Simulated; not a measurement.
# How far is this Si₄Hg from the hull?

Level of theory: DFT PBE, scalar-relativistic, plane waves, PAW. Settings: cutoff 420 eV, Γ-centred meshes spaced at most about 0.3 Å⁻¹, and about 0.25 Å⁻¹ or finer for metals (2π included), Gaussian smearing. No spin polarisation.

Energies over the elements count from the elements' standard structures at the same level, with no fitted energy shifts. The references include crystalline Hg.

These are static total energies at zero pressure. Spin–orbit coupling, which can matter for Hg, is left out.

The competitors are the elements and 1 reference phase of this chemical system (from databases or known types: Si3Hg), relaxed at the same level; other known phases may be missing.

The candidate was reached from: NaGa4 type (I4/mmm).

```yaml
crystal:
  lattice:
    - [-2.25896, 2.25896, 4.52893]
    - [2.25896, -2.25896, 4.52893]
    - [2.25896, 2.25896, -4.52893]
  atoms:
    - { symbol: Si, position: [0.75000, 0.25000, 0.50000] }
    - { symbol: Si, position: [0.36793, 0.36793, 0.00000] }
    - { symbol: Si, position: [0.63207, 0.63207, 0.00000] }
    - { symbol: Si, position: [0.25000, 0.75000, 0.50000] }
    - { symbol: Hg, position: [0.00000, 0.00000, 0.00000] }
```

Q: Where does it stand against these competitors?

A: Not stable. Its formation energy is 0.296 eV/atom. The lowest competing mixture at this composition is this:

```csv
phase,space group,source,share of atoms,ΔE_f (eV/atom)
Si,-,element,0.8000,-0.0007
Hg,-,element,0.2000,-0.0188
```

The lowest database cells of Si (-0.0007) and Hg (-0.0188) lie slightly below the reference, hence the non-zero entries.

The mixture lies at -0.004 eV/atom, and the candidate lies 0.30 eV/atom above it. The candidate matches no cell in the subsets of the Crystallography Open Database and the Materials Project at hand. The margin is far too high for a likely synthesis. It holds Si–Si bonds in all directions (shortest 2.39 Å).
